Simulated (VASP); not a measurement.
# GeH₄: dipole of a molecule

GeH₄, molecule in box, 5 atoms in the cell. PBE; PAW potentials Ge_d, H (PBE set).

Vacuum between images (Å): 15; Starting geometry: molecule relaxed first with the same functional.

## Input

INCAR:
```
SYSTEM = GeH4
PREC = Accurate
ENCUT = 550
EDIFF = 1E-7
ISMEAR = 0
SIGMA = 0.01
LREAL = .False.
LASPH = .True.
ALGO = Normal
NELM = 120
LWAVE = .False.
LCHARG = .False.
GGA = PE
ISYM = 0
IDIPOL = 4
DIPOL = 0.5 0.5 0.5
LDIPOL = .True.
LVHAR = .True.
```

KPOINTS:
```
Automatic mesh
0
Gamma
  1 1 1
  0 0 0
```

POSCAR:
```
GeH4
1.0
   17.3900000000      0.0000000000      0.0000000000
    0.0000000000     17.3900000000      0.0000000000
    0.0000000000      0.0000000000     17.3900000000
Ge H
1 4
Direct
    0.5026016553      0.4799235618      0.5125420324
    0.5685945365      0.4364441332      0.5516581916
    0.4314054635      0.4781885063      0.5645099512
    0.4836859954      0.4414571809      0.4354900488
    0.5267335152      0.5635558668      0.4985118250
```

Commands:
```
cat potpaw_PBE.64/Ge_d/POTCAR potpaw_PBE.64/H/POTCAR > POTCAR
mpirun -np 4 vasp_gam > vasp.out
```

## Result

- Dipole moment (D): 0.00
- HOMO under the vacuum level (eV): 8.33
- HOMO-LUMO gap (eV): 7.53

VASP 6.6.1 took 97 s on 4 cores (Intel Xeon 6975P-C (Granite Rapids)), a shared host.
